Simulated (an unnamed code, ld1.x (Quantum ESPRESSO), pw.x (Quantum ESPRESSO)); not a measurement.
# H: does the ultrasoft potential hold in the solid?

```
Element                 : H
Generator               : ld1.x (Quantum ESPRESSO) 7.5
Type                    : ultrasoft
Functional              : PBE
Relativity              : scalar-relativistic
Frozen core             : none
Valence charge          : 1
Reference configuration : 1s1
Partial waves           : 1s (bound): rcut 1.10, rcutus 1.30 bohr; 1s channel at 0.45 Ry: rcut 1.10, rcutus 1.30 bohr; 2p channel at 0.35 Ry: rcut 1.05, rcutus 1.20 bohr
Local potential         : all-electron potential smoothed inside 1.20 bohr (lloc = -2)
Core correction         : none
Augmentation charge     : built from norm-conserving waves at rcut, not smoothed further
```

Atomic tests: cutoffs needed: 15 Ry and 25 Ry (the cutoffs (Ry, on a coarse ladder) from which the occupation-weighted sum of valence levels, in a spherical-Bessel basis at the reference potential, stays within 10 and 1 mRy of its value at 400 Ry); ghost test: no extra level below or beside the all-electron valence levels (s, p, d, f tested) (spherical-Bessel basis up to 400 Ry, 20 bohr box); lowest eigenvalue of the overlap operator: 0.96 (p channel).

Crystal test: fcc H in pw.x 7.5, no spin, 18³ k-points, Fermi–Dirac smearing 0.01 Ry, cutoffs 40/600 Ry. The reference is all-electron LAPW (unnamed code) with the same functional, mesh and smearing; V0 and B0 come from Birch–Murnaghan fits to the pressures at five volumes. Errors are pseudo minus all-electron; Δ is the rms difference of the E(V) curves that follow from these fits, minima aligned, over ±6 % about the mean V0. Mesh and smearing are coarse, so the numbers serve the comparison and aren't converged zero-temperature values; the lattice is a test structure that the element need not adopt.

All-electron: a0 = 2.282 Å (V0 = 2.97 Å³/atom), B0 = 107.9 GPa.

Task: How far does the potential miss the all-electron equation of state?

Result: mean pressure error (GPa): +0.33; a0 (Å): 2.284; a0 error (%): +0.10; B0 error (%): -0.0; Δ (meV/atom): 0.2.

```
V (Å³/atom)  P all-electron (GPa)  P pseudo (GPa)
      2.826                  5.78            6.16
      2.901                  2.63            2.98
      2.975                 -0.20            0.13
      3.049                 -2.74           -2.44
      3.124                 -5.03           -4.75
```

Task: At the middle volume, how do free energy and pressure move when the wave cutoff is lowered (ecutrho held at 600 Ry)?

Result:

```csv
cutoff (Ry),shift of F (meV/atom),shift of P (GPa)
18,+43.7,-6.34
24,+10.2,-1.80
32,+0.7,-0.12
```

The run at the middle volume (195 k-points, 3 iterations) took about 1.2 s on one core of a shared host (Neoverse-V1, 32 threads, 247 GiB, load 24).
